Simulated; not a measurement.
Input and output of a relaxation of cell and atoms on an ordered 8-atom cell of LaSc3N4 on the wurtzite lattice (Cm) (a plane-wave code, r2SCAN). It starts from the PBE minimum.

```yaml
crystal:
  lattice:
    - [5.8735647875, -1.9082712558, -0.5869669175]
    - [5.8735647875, 1.9082712558, -0.5869669175]
    - [-3.064530393, 0.0, 5.9005919501]
  atoms:
    - { symbol: Sc, position: [-0.0010398974, -0.0010398974, 0.3293067268] }
    - { symbol: Sc, position: [0.275877007, 0.275877007, 0.9341919957] }
    - { symbol: "N", position: [0.7844292819, 0.7844292819, 0.0973660093] }
    - { symbol: "N", position: [0.0455766464, 0.0455766464, 0.7021474027] }
    - { symbol: Sc, position: [0.5333960504, 0.5333960504, 0.8616625929] }
    - { symbol: La, position: [0.770371511, 0.770371511, 0.4519088669] }
    - { symbol: "N", position: [0.3204026165, 0.3204026165, 0.6763872621] }
    - { symbol: "N", position: [0.5209867842, 0.5209867842, 0.1970291437] }
kpoints:
  mp_grid: { grid: [6, 6, 4] }
hamiltonian:
  xc: r2scan
scf:
  occupations: { method: fermi_dirac, width: 0.02 }
relax:
  f_tol: 0.005
  cell: {}
output:
  write_density: true
  write_potential: true
  elf: true
  volumetric_format: npy
```

In the abridged output below, numbers in square brackets stand for lines, or ends of lines, that were taken out.
```
Functional definition: r2SCAN
Crystal: 8 atoms, lattice volume = 125.407 Å³
Basis set: ecut = 500 eV, 3171 PW (Γ)
[1]
Symmetry: 2 space group operations
Space group: Cm (ITA 8)
k-points: 47 of 144 (time reversal used)
relax step 1: F+E_penalty+E_count = -14239.86372089 eV  max|allowed force component| = 4.639e-2 eV/Å  Δτ_max = 0.0000 Å  P = -1.190 GPa  Ω = 125.407 Å³
--- Relaxed structure (8 steps of the walk, 8 accepted, 1 SCFs on fresh bases) ---
[2]
```

Question: What stood in the gaps? They hold the relaxed structure, the band count.

Answer:
```
[1]
Bands: 40, of which v1, the nominal top of the filled ones, is band 32 counted from 1 (31 counted from 0)
[2]
  F+E_penalty+E_count = -14239.86857075 eV   max|allowed force component| = 1.497e-3 eV/Å
  cell:  # Å, volume = 124.2806 Å³
    - [5.847878, -1.903288, -0.591893]
    - [5.847878, 1.903288, -0.591893]
    - [-3.056892, 0.000000, 5.892442]
  atoms:
    - { symbol: Sc, position: [-0.001005, -0.001005, 0.329723] }
    - { symbol: Sc, position: [0.276527, 0.276527, 0.934658] }
    - { symbol: N, position: [0.783600, 0.783600, 0.096234] }
    - { symbol: N, position: [0.045797, 0.045797, 0.701952] }
    - { symbol: Sc, position: [0.534217, 0.534217, 0.862163] }
    - { symbol: La, position: [0.770553, 0.770553, 0.452359] }
    - { symbol: N, position: [0.320219, 0.320219, 0.676340] }
    - { symbol: N, position: [0.520090, 0.520090, 0.196571] }
```
Only the leading digits can be foreseen; the rest is this run's record.

Run as `dft run input.yaml --threads 4 --pin off --max-ram 6451MiB --backend cpu --events-out ev --progress --plain --runs-dir out`. It took 120 s on 4 threads of Arm Neoverse V1, on a shared host; peak host memory 1.1 GiB.

These are computed values for a spin-unpolarised cell that may be hypothetical; none is a measurement.

Spin-orbit coupling is left out.
